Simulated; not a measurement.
Method: DFT PBE, scalar-relativistic, plane waves, PAW. Settings: cutoff 420 eV, Γ-centred meshes spaced at most about 0.3 Å⁻¹, and about 0.25 Å⁻¹ or finer for metals (2π included), Gaussian smearing. No spin polarisation.

Each guess is relaxed in cell and atoms at zero pressure, on a coarse mesh first where it starts far from rest and then on a converged one. The steps can't lower the symmetry of the start, but it can rise. Energies are static (0 K, no zero-point motion).

Two unrelaxed guesses for ScAl2Sb2As:

A.

```xyz
6
Lattice="4.3839 0.0000 0.0000 -2.1919 3.7966 0.0000 0.0000 0.0000 7.2735" Properties=species:S:1:pos:R:3 pbc="T T T"
Sc    0.0000    0.0000    3.6368
Al    2.1920    1.2655    4.8311
Al    0.0000    2.5311    2.4424
Sb    2.1920    1.2655    1.9811
Sb    0.0000    2.5311    5.2925
As    0.0000    0.0000    0.0000
```

B.

```xyz
6
Lattice="4.8865 0.0000 0.0000 -2.4432 4.2318 0.0000 0.0000 0.0000 6.5911" Properties=species:S:1:pos:R:3 pbc="T T T"
Sc    0.0000    0.0000    0.0000
Al    0.0000    2.8212    0.0000
Al    2.4433    1.4106    0.0000
Sb    0.0000    2.8212    3.2956
Sb    2.4433    1.4106    3.2956
As    0.0000    0.0000    3.2956
```

**Question.** Where do they end, and which end is lower?

**Answer.** A ends lower, by 151 meV/atom. A: P-3m1 at 20.2 Å³/atom → P-3m1 at 21.5 Å³/atom; B: P6/mmm at 22.7 Å³/atom → P6/mmm at 23.3 Å³/atom. Counting As or Sb atoms around Al and Sc (for each partner element, those within 1.25 times its shortest distance or 1.15 times the sum of covalent radii, where it is the nearest in units of that sum or under 1.3), the end of A has Sc 8, Al 5 and the end of B has Sc 2, Al 2. End of A. Conventional cell: a = 5.145 Å, c = 5.626 Å. Around Sc lie 2 As at 2.81 Å, 6 Sb at 3.24 Å and 6 Al at 3.36 Å; Al has 5 Sb at 2.77–2.98 Å, 3 As at 3.22 Å and 3 Sc at 3.36 Å; Sb has 5 Al at 2.77–2.98 Å, 3 Sc at 3.24 Å and 3 As at 3.34 Å; As is surrounded by 2 Sc at 2.81 Å, 6 Al at 3.22 Å and 6 Sb at 3.34 Å. End of B. Conventional cell: a = 5.332 Å, c = 5.681 Å. Sc has 2 As at 2.84 Å and 6 Al at 3.08 Å; Al has 2 Sb at 2.84 Å, 3 Al at 3.08 Å and 3 Sc at 3.08 Å; around Sb lie 2 Al at 2.84 Å, 3 Sb at 3.08 Å and 3 As at 3.08 Å; around As lie 2 Sc at 2.84 Å and 6 Sb at 3.08 Å.

Ends held by symmetry can be saddle points. Spin–orbit coupling, which can matter for Sb, is left out.
